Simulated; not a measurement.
A trial cell of Sn₂GeO₃, before relaxation:

```
Sn Ge O
1.0
     3.76541    0.00000    0.00000
     0.00000   11.29623    0.00000
     0.00000    0.00000    4.82504
Sn Ge O
4 2 6
Direct
  0.00000 0.83333 0.23537
  0.00000 0.16667 0.23537
  0.50000 0.33333 0.76463
  0.50000 0.66667 0.76463
  0.00000 0.50000 0.23537
  0.50000 0.00000 0.76463
  0.50000 0.50000 0.00000
  0.50000 0.83333 0.00000
  0.50000 0.16667 0.00000
  0.00000 0.33333 0.00000
  0.00000 0.66667 0.00000
  0.00000 0.00000 0.00000
```

Computed with an electronic-structure code, DFT PBE, scalar-relativistic, plane waves, PAW. Cutoff 420 eV, Gaussian smearing, Γ-centred meshes. Cell and atoms relax first on a coarse mesh and then on a converged one. In between, the cell is made exact in the group found at 0.06 Å. The steps can't lower the symmetry of their start. No spin polarisation.

A guess keeps its type if space group and coordination stay and the shape of the cell changes little (axis ratios within about 15 %, angles within 6°); the volume may change.

**Question.** Does it keep its structure type, or change into something else?

**Answer.** It keeps its type. The symmetry stays Pmmn (No. 59). The volume per atom grows by 4.0 %, from 17.1 to 17.8 Å³. The shortest distance goes from 2.20 Å (Ge–O and Sn–O) to 2.03 Å (Ge–O). Counting neighbours within 15 % of an atom's shortest distance, the start has Ge 4, O 4, Sn 4 and the end Ge 4, O 4, Sn 4.

Energies over the elements count from the elements' standard structures at the same level (O₂ as a molecule), with no fitted energy shifts. The references include grey tin.

**Question.** At what energy does it end?

**Answer.** −1.185 eV/atom. It lies below the elements, which doesn't yet make it stable against other compounds or structures.

The last run used an 8×4×6 mesh (in the run's order of axes) for its 12-atom cell and Gaussian smearing of 0.02 eV. Weakly bound directions are ill-defined at this level, which has no dispersion term. A later test with randomly moved atoms led to a structure 7 meV/atom lower, so this end is a saddle point or a shallow minimum.

Wall-clock times with 12 atoms in the input, where recorded: PBE single point, 19 s; PBE cell relaxation (2 runs), 4.6 to 12 min each. They ran on one thread of Arm Neoverse V2. Launch command: `dft run input.yaml --threads 1 --pin off --max-ram 2560MiB --backend cpu --events-out ev --progress --plain --runs-dir out`. The times give a sense of scale, and aren't a controlled comparison. The hosts were shared with other jobs. The program was a development build.
